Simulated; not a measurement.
Method: DFT PBE, scalar-relativistic, plane waves, PAW. Several structures of MnAs from a search were relaxed, and the powder pattern of one of them was computed from 10° to 70° in 2θ (λ = 1.5406 Å).

Cu Kα1 powder pattern (kinematic, no thermal factors).
| 2θ (°) | relative intensity |
| --- | --- |
| 31.89 | 10 |
| 34.33 | 22 |
| 38.25 | 100 |
| 44.08 | 85 |
| 52.33 | 26 |
| 55.20 | 33 |
| 59.96 | 3 |
| 65.18 | 3 |
| 66.65 | 12 |

**Question.** Which structure gives it?
A.

```cif
data_structure
_symmetry_space_group_name_H-M 'P6_3/mmc'
_symmetry_Int_Tables_number 194
_cell_length_a 3.6562
_cell_length_b 3.6562
_cell_length_c 5.5024
_cell_angle_alpha 90.000
_cell_angle_beta 90.000
_cell_angle_gamma 120.000
_cell_volume 63.70
loop_
_atom_site_label
_atom_site_type_symbol
_atom_site_symmetry_multiplicity
_atom_site_Wyckoff_symbol
_atom_site_fract_x
_atom_site_fract_y
_atom_site_fract_z
_atom_site_occupancy
Mn1 Mn 2 a 0.00000 0.00000 0.50000 1
As1 As 2 d 0.33333 0.66667 0.75000 1
```

B.

```cif
data_structure
_symmetry_space_group_name_H-M 'Fm-3m'
_symmetry_Int_Tables_number 225
_cell_length_a 5.1673
_cell_length_b 5.1673
_cell_length_c 5.1673
_cell_angle_alpha 90.000
_cell_angle_beta 90.000
_cell_angle_gamma 90.000
_cell_volume 137.97
loop_
_atom_site_label
_atom_site_type_symbol
_atom_site_symmetry_multiplicity
_atom_site_Wyckoff_symbol
_atom_site_fract_x
_atom_site_fract_y
_atom_site_fract_z
_atom_site_occupancy
Mn1 Mn 4 a 0.00000 0.00000 0.00000 1
As1 As 4 b 0.50000 0.00000 0.00000 1
```

C.

```cif
data_structure
_symmetry_space_group_name_H-M 'P4/nmm:1'
_symmetry_Int_Tables_number 129
_cell_length_a 3.3250
_cell_length_b 3.3250
_cell_length_c 5.2197
_cell_angle_alpha 90.000
_cell_angle_beta 90.000
_cell_angle_gamma 90.000
_cell_volume 57.71
loop_
_atom_site_label
_atom_site_type_symbol
_atom_site_symmetry_multiplicity
_atom_site_Wyckoff_symbol
_atom_site_fract_x
_atom_site_fract_y
_atom_site_fract_z
_atom_site_occupancy
Mn1 Mn 2 c 0.50000 0.00000 0.65998 1
As1 As 2 c 0.00000 0.50000 0.81530 1
```

**Answer.** C. Its strongest line, at 2θ = 38.25°, has d = λ/(2 sin θ) = 2.351 Å and is the (1 1 0) reflection of the conventional P4/nmm cell with a = 3.325 Å, c = 5.220 Å. The others have their strongest lines at 32.6° (P6_3/mmc); 34.7° (Fm-3m). In energy it lies 111 meV/atom above the lowest of those shown.

These are computed cells and needn't be stable.

Run times: 3 of the runs behind this (PBE cell relaxation; inputs of 2 to 4 atoms) needed 24 to 54 s of wall time each, on one thread of AMD EPYC 9R45 (Zen 5). Launch command: `dft run input.yaml --threads 1 --pin off --max-ram 2560MiB --backend cpu --events-out ev --progress --plain --runs-dir out`. The hosts were shared, so the times are rough. The program was a development build.
